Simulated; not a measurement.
This Al₂In₃N₅ structure is the end of a relaxation. The cell was found from a structure generator's guess, not taken from experiment.

Level of theory: DFT PBE, scalar-relativistic, plane waves, PAW. Cutoff 420 eV, Γ-centred mesh, Gaussian smearing, no spin polarisation.

```
Al In N
1.0
    -1.59613    1.59613   11.22303
     1.59613   -1.59613   11.22303
     1.59613    1.59613  -11.22303
Al In N
2 3 5
Direct
  0.59703 0.59703 0.00000
  0.40297 0.40297 0.00000
  0.00000 0.00000 0.00000
  0.19645 0.19645 0.00000
  0.80355 0.80355 0.00000
  0.90205 0.90205 0.00000
  0.50000 0.50000 0.00000
  0.09795 0.09795 0.00000
  0.69130 0.69130 0.00000
  0.30870 0.30870 0.00000
```

Energies over the elements count from the elements' standard structures at the same level (N₂ as a molecule), with no fitted energy shifts.

(1) What space group does it have?

(2) How far does it lie from the elements in energy?

(3) Is it a metal?

Answers

(1) I4/mmm (No. 139), with Al and In ordered on rock salt sites. Conventional cell: a = 3.192 Å, c = 22.446 Å. Al has 6 N at 2.12–2.26 Å; around In on a site of symmetry 4/mmm lie 6 N at 2.20–2.26 Å; around In on a site of symmetry 4mm lie 5 N at 2.21–2.26 Å and 1 N at 2.52 Å; around N on a site of symmetry 4mm lie 2 In at 2.20–2.21 Å and 4 Al at 2.26 Å; 2 more sites not described.

(2) −0.047 eV/atom. It lies below the elements, which doesn't yet make it stable against other compounds or structures.

(3) No, the gap on the 12×12×12 mesh is 0.77 eV.

The last run used a 12×12×12 mesh for its 10-atom cell and Gaussian smearing of 0.02 eV. Kohn–Sham gaps at this level usually fall short of measured ones. Symmetry constrained the relaxation, so the result can be a saddle point.

Wall time of the runs with 10 atoms in the input, where recorded: PBE single point (2 runs), 22 s to 1.8 min each; PBE cell relaxation (2 runs), 4 to 5.4 min each. They ran on one thread of Intel Xeon at 2.5 GHz (Skylake/Cascade Lake). Launch command: `dft run input.yaml --threads 1 --pin off --max-ram 2560MiB --backend cpu --events-out ev --progress --plain --runs-dir out`. Each time covers all that its run computed. The hosts were shared, so the times are rough. The program was a development build.
